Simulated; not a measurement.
Level of theory: DFT PBE, scalar-relativistic, plane waves, PAW. All cells share a 420 eV cutoff and Γ-centred k meshes spaced about 0.3 Å⁻¹ or finer (0.25 for metals, 2π included). Collinear spin where magnetic atoms keep a moment.

Relaxed structures of TlCrF₄, with energies over the first row. Coordination counts F atoms around Cr and Tl (those within 1.25 times the shortest such distance or 1.15 times the sum of covalent radii; a plus sign parts nearer from farther groups; the shortest distance is added where it is long for a bond).

```csv
#,form,sites,V (Å³/atom),coordination,ΔE (meV/atom),moments
1,Cmmm,"Cr 2c; Tl 2a; F 4h, 4i",17.8,"Tl 6 from 2.7 Å, Cr 6",0,ferromagnetic moments up to 2.3 μB
2,I4/mmm,Cr 2b; Tl 2a; F 8h,28.4,"Tl 4 from 2.7 Å, Cr 4",233,ferromagnetic moments up to 2.2 μB
```

A further structure, relaxed alike (ferromagnetic moments up to 2.3 μB):

```
Cr Tl F
1.0
     3.86445    0.00000    0.00000
     0.00000    3.86445    0.00000
     0.00000    0.00000    6.57602
Cr Tl F
1 1 4
Direct
  0.50000 0.50000 0.50000
  0.00000 0.00000 0.00000
  0.50000 0.50000 0.78888
  0.50000 0.50000 0.21112
  0.50000 0.00000 0.50000
  0.00000 0.50000 0.50000
```

**Question.** Place it among the others.

**Answer.** It is the lowest, 55 meV/atom below row 1, with space group P4/mmm (No. 123) and 16.4 Å³/atom. Counting F atoms around Cr and Tl, this cell has Tl 8+8 from 3.1 Å, Cr 6 and row 1 has Tl 6 from 2.7 Å, Cr 6. Cr is surrounded by 6 F at 1.90–1.93 Å; Tl has 8 F at 3.07 Å (long contacts); F on a site of symmetry 4mm is surrounded by 1 Cr at 1.90 Å, 5 F at 2.71–2.78 Å and 4 Tl at 3.07 Å; F on a site of symmetry mmm is surrounded by 2 Cr at 1.93 Å.

No dispersion correction is applied, so the spacing and binding between layers, chains or molecules are poorly described (P4/mmm, Cmmm, I4/mmm), and this can change margins and order among such cells. These runs have no spin–orbit coupling, which can matter for Tl. No Hubbard U is applied to the 3d shell of Cr. The magnetic state reached may not be the lowest. With atoms moved at random, row 1 came back. Row 2 and the further cell had no clear such test and can be saddle points. Some structure types and database cells were kept out of the candidates from the start, so a known form may be missing.

Time and hardware: 3 of the runs behind this (PBE cell relaxation; inputs of 6 atoms) needed 44 to 92 s of wall time each, on one thread of Intel Xeon 6975P-C (Granite Rapids). Launch command: `dft run input.yaml --threads 1 --pin off --max-ram 2560MiB --backend cpu --events-out ev --progress --plain --runs-dir out`. The hosts were shared with other jobs. The program was a development build.
